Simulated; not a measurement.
# How the conductance of Zr/AlN/Zr changes with thickness, part 2 of 7

How fast does the current through Zr/AlN/Zr fall with each added layer? Both electrodes are Zr hcp(0001); the barrier is AlN zinc blende(111) (whole bilayers). In the first transport cell, after relaxation, the nearest pair of electrode and barrier is Zr–N at 2.11 Å, along the normal, at the lower face and Zr–Al at 3.28 Å, at a slant, at the upper one. All share a net of side 3.171 Å, which strains the lower electrode by -1.8 % and the barrier by +1.9 %, against typed lattice constants near PBE's. The first steps treat the bulk electrodes alone.

PBE DFT, plane waves, PAW files (the session's first sound run).

So far: The starting structure; The strained electrode.

## 3. Relaxing the interfaces

System of this step: Zr/AlN/Zr. The cell holds 14 atoms: 8 Zr, 3 N and 3 Al. Cell: a = 3.171 Å, b = 3.171 Å, c = 42.246 Å, α = 90.0°, β = 90.0°, γ = 120.0°. Vacuum lies along c.

The starting distances are typed guesses, too rough for a quantity that is exponential in distance. A short slab in vacuum serves: only the barrier and the layers next to it are taken over, and later cells can add or drop layers in the barrier's middle. The dipole correction removes the field that unlike faces would set up across the vacuum.

Contents of input.yaml:

```yaml
crystal:
  lattice:
    - [3.171, 0.0, 0.0]
    - [-1.5855, 2.7461665554, 0.0]
    - [0.0, 0.0, 42.2464884424]
  atoms:
    - { symbol: Zr, position: [0.0, 0.0, 0.1893648513] }
    - { symbol: Zr, position: [0.33333333, 0.66666667, 0.2513357483] }
    - { symbol: Zr, position: [0.0, 0.0, 0.3133066454] }
    - { symbol: Zr, position: [0.33333333, 0.66666667, 0.3752775424] }
    - { symbol: "N", position: [0.33333333, 0.66666667, 0.4346907645] }
    - { symbol: Al, position: [0.66666667, 0.33333333, 0.4495215981] }
    - { symbol: "N", position: [0.66666667, 0.33333333, 0.4940140987] }
    - { symbol: Al, position: [0.0, 0.0, 0.5088449323] }
    - { symbol: "N", position: [0.0, 0.0, 0.5533374329] }
    - { symbol: Al, position: [0.33333333, 0.66666667, 0.5681682665] }
    - { symbol: Zr, position: [0.66666667, 0.33333333, 0.6247224576] }
    - { symbol: Zr, position: [0.33333333, 0.66666667, 0.6866933546] }
    - { symbol: Zr, position: [0.66666667, 0.33333333, 0.7486642517] }
    - { symbol: Zr, position: [0.33333333, 0.66666667, 0.8106351487] }
kpoints:
  mp_grid: { grid: [8, 8, 1] }
scf:
  occupations: { method: fermi_dirac, width: 0.1 }
  max_iter: 150
hamiltonian:
  xc: pbe
efield:
  axis: 3
  dipole_correction: true
relax:
  f_tol: 0.04
  max_steps: 60
output:
  forces: true
```

The run is started by

```
dft run input.yaml --threads 4 --pin off --max-ram 12288MiB --backend cpu --events-out ev --progress --plain --runs-dir out
```

Numbers of over 12 decimals in the logs are rounded to 6 here.

The program printed:

```text
[...]
Crystal: 14 atoms, lattice volume = 367.886 Å³
Basis set: ecut = 420 eV, 7173 PW (Γ), exchange–correlation on 48×48×576 points (8 copies of the dense FFT grid, shifted against one another)
Bands: 74, of which v1, the nominal top of the filled ones, is band 60 counted from 1 (59 counted from 0)
Symmetry: 6 space group operations
[...]
k-points: 10 of 64 (time reversal used)
[...]
SCF iter   1: F=—  HF=-36239.765734 eV  |F-HF|=—  |Δ(HF+E_count)|=         —  Δρ=7.56e-3  dr2=2.63e1  ethr=1.77e-3  p=0.005 e·Å  D=2.62e-3 V/Å  ΔV_dip=-0.11 eV  dr2_dipole=2.46e1  V_vac-E_F(+/−)=4.19/4.30 eV  ⟨swp⟩=9.0  Hψ=3303  notcnv=0
efield: sawtooth ramp at fractional position 0.9500 (placed from the atoms, in the widest stretch of the axis that holds none; the zero of the levels goes with the place), width 0.1000; the density the first Hamiltonian is built on has a dipole p = 0.005 e·Å; the dipole correction subtracts the counter field D = 2.62e-3 V/Å, which shifts the + side's vacuum level by -0.11 eV against the − side's; the planar-averaged density in the ramp window peaks in size at 1.4e-4 e/Å³
[...]
SCF iter   2: F=—  HF=-36239.641317 eV  |F-HF|=—  |Δ(HF+E_count)|=   1.24e-1  Δρ=2.28e-3  dr2=3.81e-1  ethr=1.77e-3  p=0.000 e·Å  D=1.91e-4 V/Å  ΔV_dip=-0.01 eV  dr2_dipole=1.60e-1  V_vac-E_F(+/−)=4.20/4.21 eV  ⟨swp⟩=1.8  Hψ=872  notcnv=0
[...]
SCF iter   6: F=-36239.639262 eV  HF=-36239.639269 eV  |F-HF|=7.50e-6  |Δ(HF+E_count)|=   8.69e-6  Δρ=5.16e-5  dr2=1.39e-5  ethr=3.33e-8  p=0.000 e·Å  D=3.79e-5 V/Å  ΔV_dip=-0.00 eV  dr2_dipole=8.49e-7  V_vac-E_F(+/−)=4.21/4.21 eV  ⟨swp⟩=4.1  Hψ=2930  notcnv=0
WARN: efield: at this solve's end the planar-averaged density reaches 3.41e-5 e/Å³ inside the ramp window [0.9263, 0.0737] (bound 1e-5 e/Å³); the window's nearer edge stands 4.89 Å from this solve's nearest atom along the axis. Its work functions, free energy, forces, stress, dipole, levels and responses can be off, and this figure does not tell by how much. A short vacuum, a low `basis.ecutwfc` or `basis.ecutrho_ratio` and negative occupations (`scf.occupations.method`) can put density there. See the manual's quickstart, § The vacuum guard
SCF 1 converged in 6 iterations: F = -36239.639262 eV  dr2 = 1.39e-5
[...]
relax step   1: F+E_penalty+E_count = -36239.63926179 eV  Δ(F+E_penalty+E_count) = +0.000e0 eV  max|allowed force component| = 2.238e0 eV/Å  Δτ_max = 0.0000 Å  (6 SCF iters, dr2 threshold 4.00e-5 eV, accepted)
[...]
SCF iter   1: F=—  HF=-36240.521266 eV  |F-HF|=—  |Δ(HF+E_count)|=         —  Δρ=9.82e-3  dr2=4.27e0  ethr=3.10e-3  p=0.000 e·Å  D=3.79e-5 V/Å  ΔV_dip=-0.00 eV  dr2_dipole=7.61e-1  V_vac-E_F(+/−)=4.19/4.19 eV  ⟨swp⟩=4.4  Hψ=1721  notcnv=0
efield: sawtooth ramp at fractional position 0.9500 (handed on by an earlier solve), width 0.1000; the density the first Hamiltonian is built on has a dipole p = 0.000 e·Å; the dipole correction subtracts the counter field D = 3.79e-5 V/Å, which shifts the + side's vacuum level by -0.00 eV against the − side's; the planar-averaged density in the ramp window peaks in size at 3.0e-5 e/Å³
[...]
SCF iter   2: F=—  HF=-36240.357447 eV  |F-HF|=—  |Δ(HF+E_count)|=   1.64e-1  Δρ=5.52e-3  dr2=6.10e-1  ethr=3.10e-3  p=0.000 e·Å  D=4.51e-5 V/Å  ΔV_dip=-0.00 eV  dr2_dipole=7.40e-3  V_vac-E_F(+/−)=4.18/4.19 eV  ⟨swp⟩=2.3  Hψ=1245  notcnv=0
[...]
SCF iter   7: F=-36240.302618 eV  HF=-36240.302624 eV  |F-HF|=6.11e-6  |Δ(HF+E_count)|=   1.01e-5  Δρ=4.05e-5  dr2=1.17e-5  ethr=8.33e-8  p=0.000 e·Å  D=1.59e-4 V/Å  ΔV_dip=-0.01 eV  dr2_dipole=4.91e-9  V_vac-E_F(+/−)=4.21/4.22 eV  ⟨swp⟩=3.3  Hψ=2794  notcnv=0
[...]
SCF 2 converged in 7 iterations: F = -36240.302618 eV  dr2 = 1.17e-5
[...]
relax step   2: F+E_penalty+E_count = -36240.30261763 eV  Δ(F+E_penalty+E_count) = -6.634e-1 eV  max|allowed force component| = 1.099e0 eV/Å  Δτ_max = 0.1957 Å  (7 SCF iters, dr2 threshold 1.00e-4 eV, accepted)
SCF iter   1: F=—  HF=-36240.661278 eV  |F-HF|=—  |Δ(HF+E_count)|=         —  Δρ=1.11e-2  dr2=1.14e1  ethr=3.10e-3  p=0.000 e·Å  D=1.59e-4 V/Å  ΔV_dip=-0.01 eV  dr2_dipole=1.51e0  V_vac-E_F(+/−)=4.23/4.24 eV  ⟨swp⟩=6.3  Hψ=1949  notcnv=0
[...]
SCF iter   6: F=-36240.454939 eV  HF=-36240.454947 eV  |F-HF|=8.43e-6  |Δ(HF+E_count)|=   1.75e-5  Δρ=5.37e-5  dr2=2.22e-5  ethr=6.29e-8  p=0.000 e·Å  D=1.11e-5 V/Å  ΔV_dip=-0.00 eV  dr2_dipole=1.87e-7  V_vac-E_F(+/−)=4.23/4.23 eV  ⟨swp⟩=3.4  Hψ=2992  notcnv=0
[...]
SCF 3 converged in 6 iterations: F = -36240.454939 eV  dr2 = 2.22e-5
relax step   3: F+E_penalty+E_count = -36240.45493907 eV  Δ(F+E_penalty+E_count) = -1.523e-1 eV  max|allowed force component| = 7.203e-1 eV/Å  Δτ_max = 0.2000 Å  (6 SCF iters, dr2 threshold 7.55e-5 eV, accepted)
[...]
relax step   4: F+E_penalty+E_count = -36240.47951940 eV  Δ(F+E_penalty+E_count) = -2.458e-2 eV  max|allowed force component| = 3.134e-1 eV/Å  Δτ_max = 0.0665 Å  (6 SCF iters, dr2 threshold 1.00e-4 eV, accepted)
[...]
relax step   5: F+E_penalty+E_count = -36240.48433086 eV  Δ(F+E_penalty+E_count) = -4.811e-3 eV  max|allowed force component| = 7.539e-2 eV/Å  Δτ_max = 0.0162 Å  (5 SCF iters, dr2 threshold 1.86e-5 eV, accepted)
SCF iter   1: F=—  HF=-36240.484825 eV  |F-HF|=—  |Δ(HF+E_count)|=         —  Δρ=1.93e-4  dr2=2.34e-3  ethr=2.14e-5  p=0.002 e·Å  D=7.83e-4 V/Å  ΔV_dip=-0.03 eV  dr2_dipole=4.11e-5  V_vac-E_F(+/−)=4.20/4.24 eV  ⟨swp⟩=1.3  Hψ=944  notcnv=0
[...]
SCF iter   6: F=-36240.484503 eV  HF=-36240.484503 eV  |F-HF|=1.86e-9  |Δ(HF+E_count)|=   1.87e-8  Δρ=2.09e-6  dr2=2.14e-8  ethr=8.33e-11  p=0.001 e·Å  D=7.26e-4 V/Å  ΔV_dip=-0.03 eV  dr2_dipole=4.17e-9  V_vac-E_F(+/−)=4.21/4.24 eV  ⟨swp⟩=4.3  Hψ=1838  notcnv=0
[...]
SCF 6 converged in 6 iterations: F = -36240.484503 eV  dr2 = 2.14e-8
relax step   6: F+E_penalty+E_count = -36240.48450332 eV  Δ(F+E_penalty+E_count) = -1.725e-4 eV  max|allowed force component| = 1.888e-2 eV/Å  Δτ_max = 0.0027 Å  (6 SCF iters, accepted)
SCF converged after 6 iterations
Free energy (F): -36240.484503 eV
[...]
Internal energy: -36240.127961 eV  (E = F + TS)
E sigma→0 (E₀):  -36240.306232 eV
Entropy (-TS):   -0.356542 eV (-25.467 meV/atom)
Fermi energy:    7.344780 eV
Dipole field:    D = 0.000662 V/Å  (p = 0.001346 e·Å, saw-weighted, corrected)
Work function:   Φ+ = 4.2078 eV   Φ− = 4.2362 eV
Levels:          The Fermi level and band energies are counted from a zero that moves with the ramp; work functions are not
Vacuum region:   at the solve's end the planar-averaged density reaches 4.36e-5 e/Å³ inside the ramp window [0.9263, 0.0737] (bound 1e-5 e/Å³)
[...]
--- Forces (eV/Å), atoms counted from 1 ---
  atom   1  Zr     0.00000000     0.00000000     0.00040761
  atom   2  Zr     0.00000000     0.00000000     0.00104844
  atom   3  Zr    -0.00000000     0.00000000    -0.00253216
  atom   4  Zr    -0.00000000     0.00000000     0.00257684
  atom   5  N      0.00000000     0.00000000    -0.00651086
  atom   6  Al     0.00000000     0.00000000     0.01888010
  atom   7  N     -0.00000000     0.00000000    -0.01317136
  atom   8  Al     0.00000000     0.00000000     0.00132549
  atom   9  N      0.00000000     0.00000000    -0.00406307
  atom  10  Al     0.00000000     0.00000000     0.00175349
  atom  11  Zr    -0.00000000     0.00000000     0.00107843
  atom  12  Zr    -0.00000000     0.00000000     0.00209441
  atom  13  Zr     0.00000000     0.00000000    -0.00204721
  atom  14  Zr    -0.00000000    -0.00000000    -0.00086258
  max |Σ_I F_I| component: 2.24e-5 eV/Å
--- Relaxed structure (6 steps of the walk, 6 accepted, 0 SCFs on fresh bases) ---
  F+E_penalty+E_count = -36240.48450332 eV   max|allowed force component| = 1.888e-2 eV/Å
  atoms:
    - { symbol: Zr, position: [1.5860329011843016e-17, -2.190235936762483e-17, 0.192321] }
    - { symbol: Zr, position: [0.333333, 0.666667, 0.251098] }
    - { symbol: Zr, position: [1.5860329011843016e-17, -2.190235936762483e-17, 0.313481] }
    - { symbol: Zr, position: [0.333333, 0.666667, 0.380232] }
    - { symbol: N, position: [0.333333, 0.666667, 0.430285] }
    - { symbol: Al, position: [0.666667, 0.333333, 0.444398] }
    - { symbol: N, position: [0.666667, 0.333333, 0.489479] }
    - { symbol: Al, position: [1.5860329011843016e-17, -2.190235936762483e-17, 0.504294] }
    - { symbol: N, position: [1.5860329011843016e-17, -2.190235936762483e-17, 0.549383] }
    - { symbol: Al, position: [0.333333, 0.666667, 0.565406] }
    - { symbol: Zr, position: [0.666667, 0.333333, 0.629848] }
    - { symbol: Zr, position: [0.333333, 0.666667, 0.690577] }
    - { symbol: Zr, position: [0.666667, 0.333333, 0.754468] }
    - { symbol: Zr, position: [0.333333, 0.666667, 0.813308] }
```

Wall time 26 s (4 threads of Arm Neoverse V2, shared host); peak memory 0.93 GiB; 1.7 min of CPU time.

Relaxation path:

```tsv
step	energy less that of the first step (eV)	largest force component (eV/Å)
1	0.0000	2.2384
2	-0.6634	1.0992
3	-0.8157	0.7203
4	-0.8403	0.3134
5	-0.8451	0.0754
6	-0.8452	0.0189
```

Forces are held to the 6 operations that the run works with; a distortion that breaks them can't arise in this run.

The atoms that moved most (Å):

```tsv
atom	dx	dy	dz	length
Zr13	0.000	0.000	0.245	0.245
Zr11	0.000	0.000	0.217	0.217
Al6	0.000	0.000	-0.216	0.216
Zr4	0.000	0.000	0.209	0.209
Al8	0.000	0.000	-0.192	0.192
N7	0.000	0.000	-0.192	0.192
N5	0.000	0.000	-0.186	0.186
N9	0.000	0.000	-0.167	0.167
```

This step gave:

| Property | Result |
| --- | --- |
| free energy | -36240.4845 eV |
| Fermi energy | 7.345 eV |

The largest force component on a free atom ends at 0.019 eV/Å. At one or more of this run's solves the program warned of density in the dipole ramp over its bound, where dipole, forces and levels can be off.

[end of part 2 of 7]

[Logs are printed without paths, hosts, clocks, repeated set-up lines and the standing remarks that a program may print on its own settings, such as how far it seeks lower states.]

[Hosts, paths, dates, database ids (printed as entryN), source tags and the programs' standing remarks are cut or masked in the printed files.]
